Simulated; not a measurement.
All numbers below come from DFT PBE, scalar-relativistic, plane waves, PAW. All cells share a 420 eV cutoff and Γ-centred k meshes spaced at most about 0.3 Å⁻¹ (2π included). No spin polarisation in the final relaxations.

Temperature and zero-point effects are left out.

Two relaxed structures of ZnBr2:

A.

```yaml
crystal:
  lattice:
    - [7.84715, 0.00000, 0.00000]
    - [0.00000, 6.61560, 0.00000]
    - [-1.20487, 0.00000, 7.79478]
  atoms:
    - { symbol: Zn, position: [0.95730, 0.22418, 0.65220] }
    - { symbol: Zn, position: [0.04270, 0.72418, 0.34780] }
    - { symbol: Zn, position: [0.35890, 0.02207, 0.05325] }
    - { symbol: Zn, position: [0.64110, 0.52207, 0.94675] }
    - { symbol: Br, position: [0.11553, 0.37694, 0.44185] }
    - { symbol: Br, position: [0.88447, 0.87694, 0.55815] }
    - { symbol: Br, position: [0.11908, 0.24635, 0.94277] }
    - { symbol: Br, position: [0.67275, 0.37129, 0.66747] }
    - { symbol: Br, position: [0.32725, 0.87129, 0.33253] }
    - { symbol: Br, position: [0.88092, 0.74635, 0.05723] }
    - { symbol: Br, position: [0.59957, 0.25891, 0.15078] }
    - { symbol: Br, position: [0.40043, 0.75891, 0.84922] }
```

B.

```yaml
crystal:
  lattice:
    - [8.73293, 0.00000, 0.00000]
    - [0.00000, 8.73293, 0.00000]
    - [0.00000, 0.00000, 6.88259]
  atoms:
    - { symbol: Zn, position: [0.35320, 0.00000, 0.75000] }
    - { symbol: Zn, position: [0.64680, 0.00000, 0.25000] }
    - { symbol: Zn, position: [0.00000, 0.35320, 0.00000] }
    - { symbol: Zn, position: [0.00000, 0.64680, 0.50000] }
    - { symbol: Br, position: [0.50000, 0.13463, 0.50000] }
    - { symbol: Br, position: [0.50000, 0.86537, 0.00000] }
    - { symbol: Br, position: [0.23283, 0.23283, 0.87500] }
    - { symbol: Br, position: [0.23283, 0.76717, 0.62500] }
    - { symbol: Br, position: [0.76717, 0.23283, 0.12500] }
    - { symbol: Br, position: [0.76717, 0.76717, 0.37500] }
    - { symbol: Br, position: [0.86537, 0.50000, 0.75000] }
    - { symbol: Br, position: [0.13463, 0.50000, 0.25000] }
```

Question: Which would you expect to be lower, and how large is the difference?

Answer: A is lower, by 66 meV/atom. A has space group P2_1 (No. 4), 33.7 Å³/atom and a gap of 3.10 eV on its mesh; B has space group P4_122 (No. 91), 43.7 Å³/atom and a gap of 2.69 eV. Counting Br atoms around Zn (those within 1.25 times the shortest such distance or 1.15 times the sum of covalent radii), A and B both have Zn 4. The denser one is the lower, and pressure would at first widen the difference. Both come from invented guesses. The part of the Crystallography Open Database at hand lists ZnBr2 in space groups No. 142, 166; no cell shown has one of them.

Kohn–Sham gaps at this level usually fall short of measured ones. Cells relaxed within their symmetry can be saddle points. The P2_1 cell of ZnBr2 came from shaking the P4_122 one.

Timing: of two of the runs behind this (PBE cell relaxation; inputs of 12 atoms), the shorter took 9.6 s of wall time and the longer 13 s, on 4 threads of AMD EPYC 9R45 (Zen 5). Launch command: `dft run input.yaml --threads 4 --pin off --max-ram 8192MiB --backend cpu --events-out ev --progress --plain --runs-dir out`. The hosts were shared, so the times are rough. The program was a development build.
